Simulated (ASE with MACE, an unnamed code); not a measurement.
# Which site? B in place of Si in Σ13 (320)[001] symmetric tilt boundary in Si with 25 % Ge, 4 of 14 solute atoms at the boundaries (56 atoms)

Aim: make B in place of Si at several sites of Σ13 (320)[001] symmetric tilt boundary in Si with 25 % Ge, 4 of 14 solute atoms at the boundaries (56 atoms), relax each, and compare their energies.

Program: the unnamed code. Level of theory: Kohn-Sham DFT, PBE, PAW (set soft_2), plane waves. Results are calculated unless marked as measured.

### 1. Starting point

The cell holds 56 atoms: 14 Ge and 42 Si. Its edges and angles: a = 5.541 Å, b = 10.367 Å, c = 21.872 Å, α = 90.0°, β = 90.0°, γ = 74.5°. It derives from Si and Ge. Two grains of Si, mirror images, two boundaries a cell, the joint chosen and relaxed with the MACE-MP-0b2 potential; the cell scaled by Vegard's rule for 14 Ge among 56 atoms, 4 of them put at random on the 28 sites nearest the other grain and the rest on the 28 sites farthest from it; atoms relaxed with that potential at fixed cell. Lattice constants are starting values near those of PBE. Regions: lower grain, 28 atoms (9 Ge and 19 Si); upper grain, 28 atoms (23 Si and 5 Ge).

What the set-up can't give: The cell is under 6 Å thick along one periodic direction, so every atom has periodic images of itself close by, which move with it and show among its neighbours and in g(r).

### 2. Single point at the start

A single point comes first, to see the forces before anything moves.

The input, input.yaml:

```yaml
crystal:
  lattice:
    - [5.54146, 0.0, 0.0]
    - [2.77073, 9.99002, 0.0]
    - [0.0, 0.0, 21.87224]
  atoms:
    - { symbol: Ge, position: [0.30468, 0.20207, 0.98118] }
    - { symbol: Ge, position: [0.66499, 0.00861, 0.00759] }
    - { symbol: Si, position: [0.54815, 0.81211, 0.0368] }
    - { symbol: Si, position: [0.96049, 0.66646, 0.05052] }
    - { symbol: Si, position: [0.79894, 0.47981, 0.05931] }
    - { symbol: Ge, position: [0.09158, 0.26575, 0.07844] }
    - { symbol: Si, position: [0.93998, 0.06603, 0.09418] }
    - { symbol: Si, position: [0.29181, 0.88486, 0.12254] }
    - { symbol: Si, position: [0.15036, 0.6957, 0.14138] }
    - { symbol: Si, position: [0.51241, 0.51002, 0.14605] }
    - { symbol: Ge, position: [0.35658, 0.3117, 0.16341] }
    - { symbol: Ge, position: [0.69507, 0.10901, 0.18837] }
    - { symbol: Si, position: [0.5256, 0.9195, 0.20875] }
    - { symbol: Si, position: [0.87567, 0.73263, 0.22476] }
    - { symbol: Si, position: [0.73236, 0.53988, 0.23636] }
    - { symbol: Ge, position: [0.08697, 0.34631, 0.25589] }
    - { symbol: Si, position: [0.93296, 0.15236, 0.27732] }
    - { symbol: Si, position: [0.26387, 0.95993, 0.29693] }
    - { symbol: Ge, position: [0.09982, 0.76524, 0.31746] }
    - { symbol: Si, position: [0.46589, 0.5713, 0.32087] }
    - { symbol: Si, position: [0.33057, 0.38314, 0.34205] }
    - { symbol: Si, position: [0.68939, 0.20196, 0.36886] }
    - { symbol: Ge, position: [0.51399, 0.00622, 0.38315] }
    - { symbol: Si, position: [0.80185, 0.79298, 0.4054] }
    - { symbol: Si, position: [0.65136, 0.60242, 0.41264] }
    - { symbol: Si, position: [0.06304, 0.45238, 0.42558] }
    - { symbol: Si, position: [0.95775, 0.25845, 0.45591] }
    - { symbol: Ge, position: [0.31487, 0.07258, 0.482] }
    - { symbol: Si, position: [0.29412, 0.69678, 0.9809] }
    - { symbol: Si, position: [0.65422, 0.51651, 0.9567] }
    - { symbol: Si, position: [0.55108, 0.32567, 0.92433] }
    - { symbol: Ge, position: [0.95528, 0.16618, 0.90988] }
    - { symbol: Si, position: [0.79912, 0.9694, 0.90003] }
    - { symbol: Si, position: [0.09807, 0.76198, 0.88646] }
    - { symbol: Si, position: [0.93659, 0.56789, 0.87075] }
    - { symbol: Si, position: [0.29132, 0.3876, 0.83892] }
    - { symbol: Si, position: [0.16296, 0.19504, 0.81789] }
    - { symbol: Si, position: [0.51273, 0.00412, 0.81477] }
    - { symbol: Ge, position: [0.34524, 0.80934, 0.79924] }
    - { symbol: Ge, position: [0.69497, 0.61145, 0.77566] }
    - { symbol: Si, position: [0.52939, 0.42071, 0.75235] }
    - { symbol: Si, position: [0.87813, 0.23133, 0.73691] }
    - { symbol: Si, position: [0.7396, 0.03533, 0.72557] }
    - { symbol: Si, position: [0.08501, 0.84509, 0.70761] }
    - { symbol: Si, position: [0.93302, 0.65653, 0.6851] }
    - { symbol: Si, position: [0.26416, 0.46337, 0.66471] }
    - { symbol: Ge, position: [0.10371, 0.26691, 0.64477] }
    - { symbol: Si, position: [0.46442, 0.07086, 0.64201] }
    - { symbol: Si, position: [0.32611, 0.88183, 0.62352] }
    - { symbol: Si, position: [0.68466, 0.70177, 0.59433] }
    - { symbol: Ge, position: [0.50967, 0.50793, 0.57733] }
    - { symbol: Si, position: [0.80549, 0.29454, 0.55812] }
    - { symbol: Si, position: [0.66495, 0.10079, 0.55239] }
    - { symbol: Si, position: [0.06533, 0.94767, 0.53853] }
    - { symbol: Si, position: [0.95437, 0.75651, 0.507] }
    - { symbol: Si, position: [0.30603, 0.57593, 0.48097] }
kpoints:
  mp_grid: { grid: [2, 1, 1] }
hamiltonian:
  xc: pbe
scf:
  occupations: { method: fermi_dirac, width: 0.025 }
output:
  forces: true
```

Launch:

```sh
> dft run input.yaml --threads 6 --pin off --max-ram 102400MiB --backend cuda --events-out ev --progress --plain --runs-dir out
```

Numbers of over 12 decimals in the logs are rounded to 6 here.

What it wrote:

```text
Engine: dft, x86_64-unknown-linux-gnu
Pseudopotentials: kind: paw
Pseudopotential: Ge, paw, valence charge 14, recommended cutoff 420 eV (normal), Ge.paw
Pseudopotential: Si, paw, valence charge 4, recommended cutoff 420 eV (normal), Si.paw
[... 5 lines on functional and potentials left out ...]
device memory: the entry about to start is reckoned to put 6.5 GiB on a device that reports 78.6 GiB free
GPU FFT provider: cuFFT
GPU libraries: cuBLAS 13.8.2, cuFFT 12.4.0, cuSOLVER 12.3.4
Crystal: 56 atoms, lattice volume = 1210.832 Å³
Basis set: ecut = 420 eV, 23705 PW (Γ), exchange–correlation on 80×144×300 points (8 copies of the dense FFT grid, shifted against one another)
Bands: 238, of which v1, the nominal top of the filled ones, is band 182 counted from 1 (181 counted from 0)
Symmetry: 1 space group operations
Space group: P1 (ITA 1), of the structure as read, at distance tolerance 1.1e-4 Å
k-points: 2
[... 5 lines on functional and potentials left out ...]
Initial density: superposition of atomic densities (neutral atoms: chi_scale 0, normalization atom), corrected by the library's trained network
Initial wavefunctions: pseudopotential atomic-orbital guess
GPU buffer pool allocated for 432000 grid points (all kernels)
GPU transforms: local potential and band sums: pruned to the plane-wave sphere, on 40×72×150
Functional: x = pbe(κ = 0.804, μ = 0.219515), c = pbe(β = 0.066725)
SCF iter   1: F=—  HF=-86827.845443 eV  |F-HF|=—  |Δ(HF+E_count)|=         —  Δρ=2.15e-3  dr2=9.40e-2  ethr=1.77e-3  ⟨swp⟩=6.0  Hψ=1959  notcnv=0  defer=36
preconditioner: auto → Resta (q_TF=auto, 2.233 Å⁻¹)  ε∞=5.3  [insulator: Δε(μ)=0.723 eV  Ē_g=7.721 eV  σ=0.025 eV  W_gap=1.00  n_scr=212 (ndim 8)  ℏωp=16.0 eV  f_vac=0.005  D(μ)=0.00/eV (n_scr^D=0)  ε∞_Penn≈5.3]
SCF iter   2: F=—  HF=-86827.833496 eV  |F-HF|=—  |Δ(HF+E_count)|=   1.19e-2  Δρ=1.24e-3  dr2=2.94e-2  ethr=2.58e-5  ⟨swp⟩=2.5  Hψ=912  notcnv=0  defer=74
SCF iter   3: F=—  HF=-86827.834016 eV  |F-HF|=—  |Δ(HF+E_count)|=   5.20e-4  Δρ=5.71e-4  dr2=2.95e-3  ethr=8.07e-6  ⟨swp⟩=2.0  Hψ=768  notcnv=0  defer=20
automatic band count: iteration 3 solves 211 bands in place of 238: the levels show a gap, and the empty bands left out lie too high to hold charge; the band table lists the bands solved (type scf.n_extra_bands for more)
SCF iter   4: F=—  HF=-86827.830810 eV  |F-HF|=—  |Δ(HF+E_count)|=   3.21e-3  Δρ=1.83e-4  dr2=5.21e-4  ethr=8.12e-7  ⟨swp⟩=2.0  Hψ=748  notcnv=0  defer=20
SCF iter   5: F=—  HF=-86827.831135 eV  |F-HF|=—  |Δ(HF+E_count)|=   3.25e-4  Δρ=7.31e-5  dr2=5.94e-5  ethr=1.43e-7  ⟨swp⟩=2.0  Hψ=748  notcnv=0  defer=20
SCF iter   6: F=—  HF=-86827.831087 eV  |F-HF|=—  |Δ(HF+E_count)|=   4.78e-5  Δρ=2.34e-5  dr2=5.43e-6  ethr=1.63e-8  ⟨swp⟩=2.0  Hψ=748  notcnv=0  defer=20
SCF iter   7: F=—  HF=-86827.831088 eV  |F-HF|=—  |Δ(HF+E_count)|=   1.63e-6  Δρ=8.68e-6  dr2=7.28e-7  ethr=1.49e-9  ⟨swp⟩=2.0  Hψ=748  notcnv=0  defer=20
SCF iter   8: F=-86827.831088 eV  HF=-86827.831088 eV  |F-HF|=6.96e-9  |Δ(HF+E_count)|=   4.59e-7  Δρ=2.49e-6  dr2=6.33e-8  ethr=2.75e-11  ⟨swp⟩=3.0  Hψ=1559  notcnv=0
SCF 1 converged in 8 iterations: F = -86827.831088 eV  dr2 = 6.33e-8
  greatest PAW one-centre occupation: 0.998 electrons in one spin orbital (limit 2), on the Ge atom at site 1 (counted from 0), in its partial waves of l = 2
SCF converged after 8 iterations
Free energy (F): -86827.831088 eV
Harris-Foulkes:  -86827.831088 eV  (|F-HF|=6.96e-9)
Internal energy: -86827.831087 eV  (E = F + TS)
E sigma→0 (E₀):  -86827.831088 eV
Entropy (-TS):   -0.000000 eV (-0.000 meV/atom)
Fermi energy:    6.592362 eV
--- Per-component energies (eV) ---
  E_band       = -2219.280547
  E_kinetic    = 3220.611593
  E_local      = -46022.066068  (includes V_loc(G=0)·N_el)
  E_nonlocal   = 6940.638555
  E_hartree    = 20486.846210
  E_xc         = -3359.335788
  E_vxc        = -2846.082180  (∫ρ·V_xc dr)
  E_paw        = -49813.222836  (= ΣΔE_a)
  E_vpaw       = -4486.106754  (= ΣTr[D̂ρ^β])
  E_aug_tail   = 0.004280  (compensation charges beyond the density's cutoff)
  E_ewald      = -18281.307033
  E_smearing   = -0.000000  (= −TS)
  E_closure    = -0.000000  (closes the sum)
  Σ components = -86827.831088   (vs F -86827.831088, Δ=0.00e0)
--- Forces (eV/Å), atoms counted from 1 ---
  atom   1  Ge     0.00456634     0.01549208     0.15507796
  atom   2  Ge    -0.34366882    -0.11427702    -0.38573221
  atom   3  Si    -0.01220542     0.31629942     0.07510393
  atom   4  Si     0.14053672    -0.05030405    -0.03676274
  atom   5  Si     0.02924504    -0.14744893    -0.08104201
  atom   6  Ge    -0.11251083     0.10968986    -0.10035707
  atom   7  Si     0.07953269    -0.03564842    -0.12920640
  atom   8  Si     0.12967144    -0.20511089     0.06793072
  atom   9  Si     0.33887983     0.30453308     0.29817702
  atom  10  Si    -0.19558098    -0.08103259    -0.13109515
  atom  11  Ge     0.04312306    -0.03679154     0.00198218
  atom  12  Ge    -0.14267485    -0.13335521     0.07952250
  atom  13  Si     0.00881431     0.25882756    -0.04034808
  atom  14  Si    -0.22644619    -0.16354505     0.14495424
[...]
atom  55  Si     0.27878447     0.14990415    -0.09828512
  atom  56  Si    -0.07597212    -0.12832553     0.17367830
  max |Σ_I F_I| component: 1.18e-5 eV/Å
```

Run time: 4.6 s. Hardware: 1 × NVIDIA H100 80GB HBM3 with 6 threads of AMD EPYC 7R13 (Zen 3), shared host; peak memory 1.2 GiB.

That memory is the host's; the program planned 6.5 GiB on the GPU.

The r.m.s. force at the start is 0.16 eV/Å.

### 3. Relaxation

The atoms are relaxed in the fixed cell, aiming at the force tolerance of the input.

The input, input.yaml:

```yaml
crystal:
  lattice:
    - [5.54146, 0.0, 0.0]
    - [2.77073, 9.99002, 0.0]
    - [0.0, 0.0, 21.87224]
  atoms:
    [... the 56 atom lines of step 2 ...]
kpoints:
  mp_grid: { grid: [2, 1, 1] }
hamiltonian:
  xc: pbe
scf:
  occupations: { method: fermi_dirac, width: 0.025 }
output:
  forces: true
relax:
  f_tol: 0.05
  max_steps: 150
```

What it wrote:

```text
[...]
GPU FFT provider: cuFFT
GPU libraries: cuBLAS 13.8.2, cuFFT 12.4.0, cuSOLVER 12.3.4
Crystal: 56 atoms, lattice volume = 1210.832 Å³
Basis set: ecut = 420 eV, 23705 PW (Γ), exchange–correlation on 80×144×300 points (8 copies of the dense FFT grid, shifted against one another)
Bands: 238, of which v1, the nominal top of the filled ones, is band 182 counted from 1 (181 counted from 0)
Symmetry: 1 space group operations
[...]
k-points: 2
[...]
GPU buffer pool allocated for 432000 grid points (all kernels)
[...]
SCF iter   1: F=—  HF=-86827.845442 eV  |F-HF|=—  |Δ(HF+E_count)|=         —  Δρ=2.15e-3  dr2=9.40e-2  ethr=1.77e-3  ⟨swp⟩=6.0  Hψ=1959  notcnv=0  defer=37
[...]
SCF iter   6: F=-86827.831083 eV  HF=-86827.831086 eV  |F-HF|=3.14e-6  |Δ(HF+E_count)|=   7.65e-6  Δρ=2.28e-5  dr2=5.09e-6  ethr=1.62e-8  ⟨swp⟩=3.5  Hψ=1213  notcnv=0
SCF 1 converged in 6 iterations: F = -86827.831083 eV  dr2 = 5.09e-6
[...]
relax step   1: F+E_penalty+E_count = -86827.83108323 eV  Δ(F+E_penalty+E_count) = +0.000e0 eV  max|allowed force component| = 4.571e-1 eV/Å  Δτ_max = 0.0000 Å  (6 SCF iters, dr2 threshold 6.25e-5 eV, accepted)
[...]
relax step   2: F+E_penalty+E_count = -86828.09521999 eV  Δ(F+E_penalty+E_count) = -2.641e-1 eV  max|allowed force component| = 1.230e-1 eV/Å  Δτ_max = 0.1156 Å  (6 SCF iters, dr2 threshold 1.31e-5 eV, accepted)
[...]
relax step   3: F+E_penalty+E_count = -86828.11240426 eV  Δ(F+E_penalty+E_count) = -1.718e-2 eV  max|allowed force component| = 2.228e-2 eV/Å  Δτ_max = 0.0265 Å  (6 SCF iters, accepted)
SCF converged after 6 iterations
Free energy (F): -86828.112404 eV
[...]
Internal energy: -86828.112404 eV  (E = F + TS)
E sigma→0 (E₀):  -86828.112404 eV
Entropy (-TS):   -0.000000 eV (-0.000 meV/atom)
Fermi energy:    6.609914 eV
[...]
--- Forces (eV/Å), atoms counted from 1 ---
  atom   1  Ge     0.00394027     0.00278105    -0.00701008
  atom   2  Ge    -0.01127618    -0.00159708     0.01120722
  atom   3  Si     0.00119288    -0.00119938     0.00599329
  atom   4  Si     0.02227677    -0.00316929    -0.01374310
  atom   5  Si    -0.00734365     0.01096776    -0.00246160
  atom   6  Ge    -0.00309880    -0.01276856     0.01117537
  atom   7  Si     0.00143979     0.00359461    -0.00684644
  atom   8  Si     0.00361318    -0.00083471    -0.00755119
  atom   9  Si     0.00417573    -0.01300068     0.00837774
  atom  10  Si    -0.00297610     0.01232481     0.00438296
  atom  11  Ge     0.00593138     0.00333931     0.00408372
  atom  12  Ge     0.00137950    -0.00633053     0.00369816
  atom  13  Si    -0.00873250     0.00666286     0.00271137
  atom  14  Si    -0.00147212     0.00744316    -0.00762921
[...]
atom  55  Si     0.01039537    -0.00606503    -0.00026456
  atom  56  Si     0.00099831     0.01317085    -0.00263595
  max |Σ_I F_I| component: 2.03e-5 eV/Å
--- Relaxed structure (3 steps of the walk, 3 accepted, 0 SCFs on fresh bases) ---
  F+E_penalty+E_count = -86828.11240426 eV   max|allowed force component| = 2.228e-2 eV/Å
  atoms:
    - { symbol: Ge, position: [0.300835, 0.209230, 0.980851] }
    - { symbol: Ge, position: [0.653102, 0.012642, 0.00527394] }
    - { symbol: Si, position: [0.552723, 0.816341, 0.037919] }
    - { symbol: Si, position: [0.970133, 0.670325, 0.052336] }
[...]
- { symbol: Si, position: [0.309385, 0.568941, 0.481334] }
```

It took 5.2 s on 1 × NVIDIA H100 80GB HBM3 with 6 threads; peak memory 1.2 GiB; 6.9 s of CPU time.

That memory is the host's; the program planned 6.5 GiB on the GPU.

The relaxation converged after 3 steps, 0.281 eV below its start, with a largest force component of 0.022 eV/Å.

### 4. Single point at the relaxed geometry

The electronic structure is read at the final geometry, in a run of its own.

The input, input.yaml:

```yaml
crystal:
  lattice:
    - [5.54146, 0.0, 0.0]
    - [2.77073, 9.99002, 0.0]
    - [0.0, 0.0, 21.87224]
  atoms:
    - { symbol: Ge, position: [0.30084, 0.20923, 0.98085] }
    - { symbol: Ge, position: [0.6531, 0.01264, 0.00527] }
    - { symbol: Si, position: [0.55272, 0.81634, 0.03792] }
    - { symbol: Si, position: [0.97013, 0.67033, 0.05234] }
    - { symbol: Si, position: [0.79912, 0.48412, 0.05874] }
    - { symbol: Ge, position: [0.08225, 0.26828, 0.07756] }
    [... 44 atom lines left out ...]
    - { symbol: Ge, position: [0.51932, 0.50404, 0.57674] }
    - { symbol: Si, position: [0.80297, 0.28924, 0.55728] }
    - { symbol: Si, position: [0.65231, 0.09667, 0.5548] }
    - { symbol: Si, position: [0.06102, 0.94491, 0.53939] }
    - { symbol: Si, position: [0.96478, 0.75335, 0.50584] }
    - { symbol: Si, position: [0.30938, 0.56894, 0.48133] }
kpoints:
  mp_grid: { grid: [2, 1, 1] }
hamiltonian:
  xc: pbe
scf:
  occupations: { method: fermi_dirac, width: 0.025 }
output:
  forces: true
  stress: true
  populations: true
  dos:
    method: { smearing: { sigma: 0.08 } }
    de: 0.1
    projected:
      site_lists:
        Ge: [Ge]
        Si: [Si]
        lower_grain: [0, 1, 2, 3, 4, 5, 6, 7, 8, 9, 10, 11, 12, 13, 14, 15, 16, 17, 18, 19, 20, 21, 22, 23, 24, 25, 26, 27]
        upper_grain: [28, 29, 30, 31, 32, 33, 34, 35, 36, 37, 38, 39, 40, 41, 42, 43, 44, 45, 46, 47, 48, 49, 50, 51, 52, 53, 54, 55]
  eigenvalues: true
  write_density: true
  write_potential: true
  volumetric_format: npy
```

What it wrote:

```text
[...]
GPU FFT provider: cuFFT
GPU libraries: cuBLAS 13.8.2, cuFFT 12.4.0, cuSOLVER 12.3.4
Crystal: 56 atoms, lattice volume = 1210.832 Å³
Basis set: ecut = 420 eV, 23705 PW (Γ), exchange–correlation on 80×144×300 points (8 copies of the dense FFT grid, shifted against one another)
Bands: 238, of which v1, the nominal top of the filled ones, is band 182 counted from 1 (181 counted from 0)
Symmetry: 1 space group operations
[...]
k-points: 2
[...]
GPU buffer pool allocated for 432000 grid points (all kernels)
[...]
SCF iter   1: F=—  HF=-86828.125335 eV  |F-HF|=—  |Δ(HF+E_count)|=         —  Δρ=2.06e-3  dr2=8.55e-2  ethr=1.77e-3  ⟨swp⟩=6.0  Hψ=1959  notcnv=0  defer=38
[...]
SCF iter   8: F=-86828.112401 eV  HF=-86828.112401 eV  |F-HF|=1.27e-9  |Δ(HF+E_count)|=   4.08e-7  Δρ=2.48e-6  dr2=5.75e-8  ethr=2.75e-11  ⟨swp⟩=14.5  Hψ=3869  notcnv=0
SCF 1 converged in 8 iterations: F = -86828.112401 eV  dr2 = 5.75e-8
[...]
SCF converged after 8 iterations
Free energy (F): -86828.112401 eV
[...]
Internal energy: -86828.112401 eV  (E = F + TS)
E sigma→0 (E₀):  -86828.112401 eV
Entropy (-TS):   -0.000000 eV (-0.000 meV/atom)
Fermi energy:    6.609922 eV
[...]
--- Forces (eV/Å), atoms counted from 1 ---
  atom   1  Ge     0.00337919     0.00252531    -0.00685640
  atom   2  Ge    -0.01122488    -0.00177497     0.01152459
  atom   3  Si     0.00150761    -0.00112383     0.00531159
  atom   4  Si     0.02204671    -0.00379664    -0.01439010
  atom   5  Si    -0.00713688     0.01124360    -0.00380266
  atom   6  Ge    -0.00325387    -0.01238812     0.01120131
  atom   7  Si     0.00123583     0.00349405    -0.00656716
  atom   8  Si     0.00303089    -0.00069469    -0.00726894
  atom   9  Si     0.00500352    -0.01294370     0.00815492
  atom  10  Si    -0.00318465     0.01250667     0.00439398
  atom  11  Ge     0.00572624     0.00283020     0.00509196
  atom  12  Ge     0.00177049    -0.00539398     0.00295308
  atom  13  Si    -0.00881940     0.00579643     0.00365771
  atom  14  Si    -0.00207201     0.00823477    -0.00747261
[...]
atom  55  Si     0.01047342    -0.00620574     0.00010711
  atom  56  Si     0.00127676     0.01334301    -0.00213848
  max |Σ_I F_I| component: 7.69e-6 eV/Å
--- Stress (GPa, compression-positive) ---
       -2.484845      -0.591727       0.000731
       -0.591727      -0.408036      -0.053013
        0.000731      -0.053013      -0.998271
  P = ⅓ Tr σ = -1.2971 GPa (-12.971 kbar)
--- Band table (eV) ---
[...]
--- Löwdin populations: 56 sites ---
  site symbol       q [e]
     0     Ge     14.0020
     1     Ge     14.0010
     2     Si      3.9592
[...]
55     Si      3.9580
  spilling = 0.005353 (of n_electrons = 364.000000)
```

Run time: 5 s. Hardware: 1 × NVIDIA H100 80GB HBM3 with 6 threads; peak memory 1.3 GiB.

That memory is the host's; the program planned 7.3 GiB on the GPU.

The run gave:

- free energy: -86828.1124 eV
- free energy per atom: -1550.5020 eV/atom
- SCF cycles: 8
- pressure: -1.297 GPa
- r.m.s. force component: 0.00776 eV/Å
- longest force: 0.02866 eV/Å
- Fermi energy: 6.61 eV
- gap (highest filled to lowest empty level): 0.7609 eV
- spilling of the projection: 0.005353

[end of part 1 of 3]

[Logs are printed without paths, hosts, clocks, repeated set-up lines and the standing remarks that a program may print on its own settings, such as how far it seeks lower states.]

[Hosts, paths, dates, database ids (printed as entryN), source tags and the programs' standing remarks are cut or masked in the printed files.]
